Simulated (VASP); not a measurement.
BAs (distorted rocksalt): one PBEsol single-point calculation in two programs

```xyz
2
Lattice="-0.0011 2.3590 2.3098 2.1997 0.0359 2.2728 2.2276 2.3498 0.0081" Properties=species:S:1:pos:R:3 pbc="T T T"
B     4.3767    2.3868    2.2607
As    2.2305    2.3655    2.3437
```

The two codes use different PAW datasets and cutoffs. VASP's cell holds 8 valence electrons and the unnamed code's 18. The unnamed code's stress includes a Pulay correction; VASP's doesn't.

Cutoffs: 520 eV in VASP, 420 eV in the unnamed code. k meshes: 8×8×8 and 8×8×8.

```csv
,VASP,unnamed code
gap between bands v and c on the k mesh,-5.30 eV (bands overlap: a metal),-5.30 eV (bands overlap: a metal)
least direct gap on the k mesh,0.09 eV,0.09 eV
pressure,2.8 GPa,2.1 GPa
largest force,0.23 eV/Å,0.21 eV/Å
```

Forces (eV/Å), VASP:

| atom | Fx | Fy | Fz |
| --- | --- | --- | --- |
| B | 0.219 | 0.048 | -0.033 |
| As | -0.219 | -0.048 | 0.033 |

unnamed code:

```json
{"atom": "B", "Fx": "0.204", "Fy": "0.049", "Fz": "-0.042"}
{"atom": "As", "Fx": "-0.204", "Fy": "-0.049", "Fz": "0.042"}
```

Cost: the PBEsol single point behind this (2 atoms in its input) took 47 s of wall time on one MPI rank of Intel Xeon Platinum 8488C. The command was `mpirun -np 1 vasp_std`. The host was shared, so the time is rough.
